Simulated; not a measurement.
A trial cell of HfZrTe4, before relaxation:

```
Zr Hf Te
1.0
     6.70576    0.00000    0.00000
     0.00000    3.87157    0.00000
     0.00000    0.00000    6.73381
Zr Hf Te
1 1 4
Direct
  0.50000 0.50000 0.00000
  0.00000 0.00000 0.00000
  0.16667 0.50000 0.74681
  0.66667 0.00000 0.74681
  0.83333 0.50000 0.25319
  0.33333 0.00000 0.25319
```

Method: DFT PBE, scalar-relativistic, plane waves, PAW. Cutoff 420 eV, Gaussian smearing, Γ-centred meshes. Cell and atoms relax first on a coarse mesh and then on a finer one. In between, the cell is made exact in the group found at 0.06 Å. In metals the finer mesh still leaves noise of several meV/atom or more. The steps can't lower the symmetry of their start. No spin polarisation in the relaxation; trial moments died out in a coarse test.

A guess keeps its type if space group and coordination stay and the shape of the cell changes little (axis ratios within about 15 %, angles within 6°); the volume may change.

Q: Will the relaxed cell still be of the starting type?

A: It keeps its type. The symmetry stays P2/m (No. 10). The volume per atom grows by 11.7 %, from 29.1 to 32.6 Å³. The shortest distance goes from 2.81 Å (Hf–Te and Zr–Te) to 2.90 Å (Hf–Te). Counting neighbours within 15 % of an atom's shortest distance, the start has Hf 6, Te 3, Zr 6 and the end Hf 6, Te 3, Zr 6.

Energies over the elements count from the elements' standard structures at the same level, with no fitted energy shifts.

Q: At what energy does it end?

A: −0.86 eV/atom. A negative formation energy is needed for stability but isn't enough: competing phases decide.

The last run used a 6×10×6 mesh (in the run's order of axes) for its 6-atom cell and Gaussian smearing of 0.10 eV. No dispersion correction is applied, so the spacing and binding between layers, chains or molecules are poorly described. These runs have no spin–orbit coupling, which can matter for Hf and Te. The reference form of Te is held partly by dispersion forces, which this level lacks. Symmetry constrained the relaxation, so the result can be a saddle point.

Wall time of the runs with 6 atoms in the input, where recorded: PBE single point (2 runs), 14 to 81 s each; PBE cell relaxation (2 runs), 2 to 5.7 min each. They ran on one thread of Intel Xeon Platinum 8375C (Ice Lake). Launch command: `dft run input.yaml --threads 1 --pin off --max-ram 2560MiB --backend cpu --events-out ev --progress --plain --runs-dir out`. The times give a sense of scale, and aren't a controlled comparison. The hosts were shared, so the times are rough. The program was a development build.
